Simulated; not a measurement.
Method: DFT PBE, scalar-relativistic, plane waves, PAW. Several structures of YLu₂O₄ were relaxed, and the powder pattern of one of them was computed from 10° to 70° in 2θ (λ = 1.5406 Å; lines under 1 % are left out).

Cu Kα1 powder pattern (kinematic, no thermal factors).
2θ (°) (relative intensity): 10.42 (20), 20.93 (28), 22.54 (38), 24.89 (12), 30.95 (100), 32.09 (33), 38.63 (15), 42.61 (9), 45.68 (9), 46.02 (22), 47.32 (2), 48.73 (10), 51.07 (11), 51.83 (9), 53.03 (3), 54.33 (23), 56.50 (38), 56.92 (1), 59.27 (3), 64.51 (11), 67.13 (7), 69.27 (7)

**Question.** Which structure gives it?
A.

Space group R-3m:H (No. 166). a = 3.744 Å, b = 3.744 Å, c = 26.454 Å, α = 90.00°, β = 90.00°, γ = 120.00°
| atom | site | symmetry | x | y | z |
| --- | --- | --- | --- | --- | --- |
| Y | 3a | -3m | 0.0000 | 0.0000 | 0.0000 |
| Lu | 6c | 3m | 0.6667 | 0.3333 | 0.1180 |
| O | 6c | 3m | 0.0000 | 0.0000 | 0.1221 |
| O | 6c | 3m | 0.6667 | 0.3333 | 0.0366 |

B.

Space group P-3m1 (No. 164). a = 3.700 Å, b = 3.700 Å, c = 10.159 Å, α = 90.00°, β = 90.00°, γ = 120.00°
| atom | site | symmetry | x | y | z |
| --- | --- | --- | --- | --- | --- |
| Y | 1a | -3m. | 0.0000 | 0.0000 | 0.0000 |
| Lu | 2d | 3m. | 0.6667 | 0.3333 | 0.6980 |
| O | 2d | 3m. | 0.6667 | 0.3333 | 0.9064 |
| O | 2c | 3m. | 0.0000 | 0.0000 | 0.2875 |

C.

Space group P2/m (No. 10). a = 5.678 Å, b = 3.349 Å, c = 5.761 Å, α = 90.00°, β = 106.59°, γ = 90.00°
| atom | site | symmetry | x | y | z |
| --- | --- | --- | --- | --- | --- |
| Y | 1a | 2/m | 0.0000 | 0.0000 | 0.0000 |
| Lu | 1g | 2/m | 0.5000 | 0.0000 | 0.5000 |
| Lu | 1f | 2/m | 0.0000 | 0.5000 | 0.5000 |
| O | 2m | m | 0.2158 | 0.0000 | 0.7100 |
| O | 2n | m | 0.7446 | 0.5000 | 0.7298 |

D.

Space group P4/mmm (No. 123). a = 3.941 Å, b = 3.941 Å, c = 8.481 Å, α = 90.00°, β = 90.00°, γ = 90.00°
| atom | site | symmetry | x | y | z |
| --- | --- | --- | --- | --- | --- |
| Y | 1b | 4/mmm | 0.0000 | 0.0000 | 0.5000 |
| Lu | 2h | 4mm | 0.5000 | 0.5000 | 0.7603 |
| O | 4i | 2mm. | 0.5000 | 0.0000 | 0.6632 |

**Answer.** D. Its strongest line, at 2θ = 30.95°, has d = λ/(2 sin θ) = 2.887 Å and is the (1 0 2) reflection of the conventional P4/mmm cell with a = 3.941 Å, c = 8.481 Å. The others have their strongest lines at 32.4° (A); 29.2° (B); 16.0° (C).

The cells needn't be stable.
